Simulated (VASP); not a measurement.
BeAu:

```
Be Au
1.0
     0.00000    2.42756    2.42756
     2.42756    0.00000    2.42756
     2.42756    2.42756    0.00000
Be Au
1 1
Cartesian
  2.4276 2.4276 2.4276
  0.0000 0.0000 0.0000
```

The cell was built by a generator and needn't be a form met in nature.

- Program: VASP 6.6.1
- Task: relaxation of cell and atoms
- Functional: RPBE
- Potentials or basis: VASP PAW PBE potentials, release 64 (Be, Au)
- Cutoff: 600 eV
- k mesh: 9 × 9 × 9
- Occupations: methfessel-paxton, width 0.2 eV
- Spin: no spin polarisation

At the start: pressure 2.9 GPa; volume 14.31 Å³/atom.

Q: Where does the relaxation end?

A: Over 3 steps the energy falls by 3.3 meV/atom and the volume is 14.68 Å³/atom (+2.6 %); space group Fm-3m (No. 225, to 0.05 Å).

Step by step:
```
step  energy change (eV)  largest force (eV/Å)  pressure (GPa)  volume (Å³)
   1              0.0000                0.0000            2.90        28.61
   2             -0.0055                0.0000           -1.13        29.70
   3             -0.0067                0.0000            0.02        29.37
```

Final structure:
```
Be Au
1.0
     0.00000    2.44876    2.44876
     2.44876    0.00000    2.44876
     2.44876    2.44876    0.00000
Be Au
1 1
Direct
  0.50000 0.50000 0.50000
  0.00000 0.00000 0.00000
```

Caveat: the PAW data sets were made with another functional, which shifts forces and pressure a little.

Timing: the RPBE cell relaxation behind this (2 atoms in its input) took 27 s of wall time on one MPI rank of Intel Xeon Platinum 8259CL (Skylake/Cascade Lake). Launch command: `mpirun -np 1 vasp_std > vasp.out`. The host was shared with other jobs.
